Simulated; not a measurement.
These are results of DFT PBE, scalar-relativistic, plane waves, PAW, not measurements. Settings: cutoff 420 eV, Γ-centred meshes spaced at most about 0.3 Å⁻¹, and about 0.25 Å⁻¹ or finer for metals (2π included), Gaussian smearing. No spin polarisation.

All energies are static (0 K, no zero-point motion).

Compare these two cells of Mg2Ti3O3, each relaxed at this level.

A.

```xyz
8
Lattice="3.2405 0.0000 0.0000 0.0000 3.2405 0.0000 0.0000 0.0000 9.4558" Properties=species:S:1:pos:R:3 pbc="T T T"
Mg    1.6202    1.6202    4.7279
Mg    0.0000    0.0000    0.0000
Ti    0.0000    0.0000    2.5195
Ti    0.0000    0.0000    6.9363
Ti    1.6202    1.6202    0.0000
O     1.6202    1.6202    2.7534
O     1.6202    1.6202    6.7024
O     0.0000    0.0000    4.7279
```

B.

```xyz
8
Lattice="2.8393 -3.1132 0.0000 2.8393 3.1132 0.0000 0.0000 0.0000 7.7622" Properties=species:S:1:pos:R:3 pbc="T T T"
Mg    1.4197    1.5566    0.0000
Mg    1.4197   -1.5566    0.0000
Ti    0.0000    0.0000    3.8811
Ti    2.8393    0.0000    2.4904
Ti    2.8393    0.0000    5.2717
O     2.8393   -1.2512    3.8811
O     2.8393    1.2512    3.8811
O     0.0000    0.0000    0.0000
```

**Question.** Which is lower in energy, and by how much?

**Answer.** A is lower, by 44 meV/atom. A has space group P4/mmm (No. 123), 12.4 Å³/atom and no gap on its mesh; B has space group Cmmm (No. 65), 17.2 Å³/atom and no gap. Counting O atoms around Mg and Ti (those within 1.25 times the shortest such distance or 1.15 times the sum of covalent radii; a plus sign parts nearer from farther groups; the shortest distance is added where it is long for a bond; a slash parts the counts of unlike sites), A has Mg 2+4/8 from 3.6 Å, Ti 2 from 2.8 Å/5 and B has Mg 2, Ti 2. The denser one is the lower, and pressure would at first widen the difference. In A, Mg on its first site has 2 O at 1.97 Å, 4 O at 2.29 Å and 8 Ti at 3.18 Å; around Ti on a site of symmetry 4mm lie 5 O at 2.21–2.30 Å, 1 Mg at 2.52 Å and 4 Mg at 3.18 Å; O on a site of symmetry 4mm has 1 Mg at 1.97 Å and 4 Ti at 2.30 Å; 3 more sites not described. In B, Mg is surrounded by 2 O at 2.11 Å, 2 Mg at 2.84 Å, 2 Mg at 3.11 Å and 4 Ti at 3.26 Å; Ti on a site of symmetry mmm is surrounded by 2 O at 1.86 Å; O on a site of symmetry m2m has 3 Ti at 1.86–1.87 Å; 2 more sites not described. Both come from invented guesses. The lowest form computed isn't among them: it has space group P-6m2 (No. 187), 12.9 Å³/atom and lies 165 meV/atom below the best shown.

A magnetic state wasn't ruled out in cells without spin, among them P4/mmm, Cmmm. Cells relaxed within their symmetry can be saddle points. Some candidate types were left out of the draw beforehand, so a known form may be missing.
